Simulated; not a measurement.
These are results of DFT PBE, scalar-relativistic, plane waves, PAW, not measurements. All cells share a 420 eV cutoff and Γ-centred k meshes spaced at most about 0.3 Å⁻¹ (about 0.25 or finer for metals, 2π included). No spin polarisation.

Each guess is relaxed in cell and atoms at zero pressure, on a coarse mesh first where it starts far from rest and then on a converged one. The steps can't lower the symmetry of the start, but it can rise. Energies are static (0 K, no zero-point motion).

Two unrelaxed guesses for HfCl₅:

A.

```
CELL_PARAMETERS angstrom
3.28829 1.89850 4.42572
-3.28829 1.89850 4.42572
0.00000 -3.79699 4.42572
ATOMIC_POSITIONS crystal
Hf 0.50000 0.50000 0.50000
Cl 0.00000 0.00000 0.50000
Cl 0.50000 0.00000 0.00000
Cl 0.00000 0.50000 0.00000
Cl 0.32399 0.32399 0.32399
Cl 0.67601 0.67601 0.67601
```

B.

```
CELL_PARAMETERS angstrom
6.05483 0.00000 0.00000
-3.02741 5.24363 0.00000
0.00000 0.00000 4.96696
ATOMIC_POSITIONS crystal
Hf 0.00000 0.00000 0.00000
Cl 0.33333 0.66667 0.00000
Cl 0.66667 0.33333 0.00000
Cl 0.50000 0.00000 0.50000
Cl 0.50000 0.50000 0.50000
Cl 0.00000 0.50000 0.50000
```

Task: Where do they end, and which end is lower?

Result: A ends lower, by 1.14 eV/atom. A: R-3m at 27.6 Å³/atom → R-3m at 33.6 Å³/atom; B: P6/mmm at 26.3 Å³/atom → P6/mmm at 25.7 Å³/atom. Counting Cl atoms around Hf (those within 1.25 times the shortest such distance or 1.15 times the sum of covalent radii; a plus sign parts nearer from farther groups), the end of A has Hf 2+6 and the end of B has Hf 6. End of A. Conventional cell: a = 5.649 Å, c = 21.898 Å. Hf is surrounded by 2 Cl at 2.33 Å and 6 Cl at 2.82 Å; Cl on a site of symmetry 2/m has 2 Hf at 2.82 Å, 4 Cl at 2.82 Å and 4 Cl at 3.66 Å; Cl on a site of symmetry 3m has 1 Hf at 2.33 Å and 6 Cl at 3.66 Å. End of B. Conventional cell: a = 5.052 Å, c = 6.984 Å. Hf is surrounded by 6 Cl at 2.92 Å; Cl on a site of symmetry -6m2 has 3 Hf at 2.92 Å, 3 Cl at 2.92 Å and 6 Cl at 3.78 Å; around Cl on a site of symmetry mmm lie 4 Cl at 2.53 Å and 4 Cl at 3.78 Å.

Ends held by symmetry can be saddle points. Weakly bound directions are ill-defined at this level, which has no dispersion term (R-3m, P6/mmm), and this can change margins and order among such cells. Spin–orbit coupling, which can matter for Hf, is left out. In R-3m, P6/mmm an odd number of electrons in the primitive cell allows no gap without spin; a larger cell or a magnetic state could open one. A magnetic state wasn't ruled out in cells without spin, among them R-3m, P6/mmm.
